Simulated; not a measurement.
CuO across functionals

```
Cu O
1.0
     2.63683    0.00000    0.00000
     0.00000    2.63683    0.00000
     0.00000    0.00000    2.63683
Cu O
1 1
Direct
  0.00000 0.00000 0.00000
  0.50000 0.50000 0.50000
```

Atom numbers follow the list: Cu1, O2.

The conventional cell has a = 2.637 Å, b = 2.637 Å, c = 2.637 Å, α = 90.00°, β = 90.00°, γ = 90.00°. Around Cu (atom 1) lie 8 O at 2.28 Å. O (atom 2) is surrounded by 8 Cu at 2.28 Å.

The structure comes from a relaxation in the same program, started in the CsCl type, and has space group Pm-3m. Whether it is a known phase or the ground state wasn't checked.

One fixed cell is solved with several functionals by full-potential LAPW, scalar-relativistically. A positive pressure means that the functional wants a larger cell.

Numerical set-up: a Γ-centred 12×12×12 k mesh, Fermi–Dirac smearing of 0.08 eV, basis error target 0.25 meV/atom, no spin polarisation.

| setting | P (GPa) | lowest level at Γ above −25 eV, from the valence-band top or, without a gap, the Fermi level (eV) |
| --- | --- | --- |
| PBE | ? | -19.25 |
| LDA | -16.70 | -18.99 |
| PBEsol | ? | -19.21 |
| r²SCAN | -7.85 | -20.26 |

Q: What belongs in the row "PBE", column "P (GPa)"?

A: -0.02.

Q: Fill in "P (GPa)" for the row "PBEsol".

A: -9.44.

Cost: 4 timed runs behind this (inputs of 2 atoms) needed 18 to 22 s of wall time each, on one thread of Arm Neoverse V2. Launch command: `dft run input.yaml --threads 1 --pin off --max-ram 2048MiB --backend cpu --events-out ev --progress --plain --runs-dir out`. The hosts were shared, and the program was a development build.
